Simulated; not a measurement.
Theory: DFT PBE, scalar-relativistic, plane waves, PAW. Cutoff 420 eV, Γ-centred meshes of about 0.25 Å⁻¹ or finer for metals and 0.3 Å⁻¹ for insulators (2π included), Gaussian smearing. No spin polarisation.

Structures of Cu3Mo2, relaxed with PBE:

A.

```cif
data_structure
_symmetry_space_group_name_H-M 'P-3m1'
_symmetry_Int_Tables_number 164
_cell_length_a 2.7017
_cell_length_b 2.7017
_cell_length_c 21.9846
_cell_angle_alpha 90.000
_cell_angle_beta 90.000
_cell_angle_gamma 120.000
_cell_volume 138.97
loop_
_atom_site_label
_atom_site_type_symbol
_atom_site_symmetry_multiplicity
_atom_site_Wyckoff_symbol
_atom_site_fract_x
_atom_site_fract_y
_atom_site_fract_z
_atom_site_occupancy
Cu1 Cu 2 c 0.00000 0.00000 0.86286 1
Cu2 Cu 2 d 0.33333 0.66667 0.77075 1
Cu3 Cu 2 d 0.33333 0.66667 0.04558 1
Mo1 Mo 2 d 0.33333 0.66667 0.33144 1
Mo2 Mo 2 d 0.66667 0.33333 0.44379 1
```

B.

```cif
data_structure
_symmetry_space_group_name_H-M 'Cmme'
_symmetry_Int_Tables_number 67
_cell_length_a 3.1911
_cell_length_b 4.1976
_cell_length_c 20.5492
_cell_angle_alpha 90.000
_cell_angle_beta 90.000
_cell_angle_gamma 90.000
_cell_volume 275.26
loop_
_atom_site_label
_atom_site_type_symbol
_atom_site_symmetry_multiplicity
_atom_site_Wyckoff_symbol
_atom_site_fract_x
_atom_site_fract_y
_atom_site_fract_z
_atom_site_occupancy
Cu1 Cu 4 g 0.50000 0.25000 0.04587 1
Cu2 Cu 4 g 0.50000 0.75000 0.13772 1
Cu3 Cu 4 g 0.50000 0.25000 0.23037 1
Mo1 Mo 4 g 0.50000 0.25000 0.44417 1
Mo2 Mo 4 g 0.50000 0.75000 0.33357 1
```

C.

```cif
data_structure
_symmetry_space_group_name_H-M 'I4/mmm'
_symmetry_Int_Tables_number 139
_cell_length_a 3.1698
_cell_length_b 3.1698
_cell_length_c 13.8691
_cell_angle_alpha 90.000
_cell_angle_beta 90.000
_cell_angle_gamma 90.000
_cell_volume 139.36
loop_
_atom_site_label
_atom_site_type_symbol
_atom_site_symmetry_multiplicity
_atom_site_Wyckoff_symbol
_atom_site_fract_x
_atom_site_fract_y
_atom_site_fract_z
_atom_site_occupancy
Cu1 Cu 4 e 0.50000 0.50000 0.08952 1
Cu2 Cu 2 a 0.00000 0.00000 0.00000 1
Mo1 Mo 4 e 0.00000 0.00000 0.20275 1
```

With PBE the energies per atom relative to A are: B −118 meV, C +12 meV.

Question: Does r2SCAN, as single points on these cells at 500 eV, keep the order?

Answer: Two of them come within 10 meV/atom on cells that aren't relaxed at this level, so their order isn't resolved.

```json
{"cell": "A", "group": "P-3m1", "coarse PBE screen (meV/atom, to 10)": "0", "PBE, fine mesh (meV/atom)": "0", "r2SCAN at the PBE cell (meV/atom)": "0", "r2SCAN pressure (GPa)": "-4.4", "gap PBE (eV)": "0.00", "gap r2SCAN (eV)": "0.00"}
{"cell": "B", "group": "Cmme", "coarse PBE screen (meV/atom, to 10)": "-140", "PBE, fine mesh (meV/atom)": "-118", "r2SCAN at the PBE cell (meV/atom)": "-140", "r2SCAN pressure (GPa)": "-4.5", "gap PBE (eV)": "0.00", "gap r2SCAN (eV)": "0.00"}
{"cell": "C", "group": "I4/mmm", "coarse PBE screen (meV/atom, to 10)": "10", "PBE, fine mesh (meV/atom)": "12", "r2SCAN at the PBE cell (meV/atom)": "1", "r2SCAN pressure (GPa)": "-4.5", "gap PBE (eV)": "0.00", "gap r2SCAN (eV)": "0.00"}
```

Energies count from A, gaps are read on the mesh, and pressure is positive in compression.

Even the lowest cell shown lies +0.11 eV/atom against the elements' standard structures at this level. The k mesh leaves some 4 meV/atom of noise in the energy of each metallic cell. Trial moments fell under 0.15 μB along the way in P-3m1, Cmme and I4/mmm; another start might hold them. With atoms moved at random, B came back. A and C had no clear such test and can be saddle points.

Wall-clock times with 5 to 10 atoms in the input, where recorded: PBE single point (3 runs), 24 to 46 s each; r2SCAN single point (3 runs), 95 s to 2.8 min each; PBE cell relaxation (3 runs), 2.6 to 8.6 min each. They ran on one thread of Intel Xeon Platinum 8259CL (Skylake/Cascade Lake). Launch command: `dft run input.yaml --threads 1 --pin off --max-ram 2560MiB --backend cpu --events-out ev --progress --plain --runs-dir out`. The times give a sense of scale, and aren't a controlled comparison. The hosts were shared, and the program was a development build.
